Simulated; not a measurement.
Crystal: LiO, rock salt type, 2 atoms in the cell.

These are results of r²SCAN, plane waves, PAW datasets (generated soft set 1) in a development build, not measurements.

Cutoff 500 eV; k-mesh 14×14×14 Γ-centred; Fermi–Dirac smearing of 0.1 eV; no spin polarisation.

```json
{"V (Å³/atom)": "7.741", "a (Å)": "3.9563", "E − E(min) (meV/atom)": "3.51", "P (GPa)": "3.72"}
{"V (Å³/atom)": "7.993", "a (Å)": "3.9989", "E − E(min) (meV/atom)": "0.00", "P (GPa)": "0.82"}
{"V (Å³/atom)": "8.246", "a (Å)": "4.0405", "E − E(min) (meV/atom)": "0.69", "P (GPa)": "-1.64"}
{"V (Å³/atom)": "8.498", "a (Å)": "4.0814", "E − E(min) (meV/atom)": "4.96", "P (GPa)": "-3.72"}
{"V (Å³/atom)": "8.751", "a (Å)": "4.1214", "E − E(min) (meV/atom)": "12.25", "P (GPa)": "-5.49"}
```

(1) Fit a third-order Birch–Murnaghan equation of state to the energies.

Answers

(1) V₀ = 8.073 Å³/atom (a₀ = 4.012 Å), B₀ = 80.8 GPa, B₀′ = 4.23.

The stress includes the program's correction for the finite plane-wave basis.

This cubic structure is a model: it isn't the usual form of the substance at ambient conditions, and such phases are metastable or hypothetical. The k-mesh is modest, so these values aren't fully converged in k. Spin polarisation is left out, and a magnetic state may lie lower.
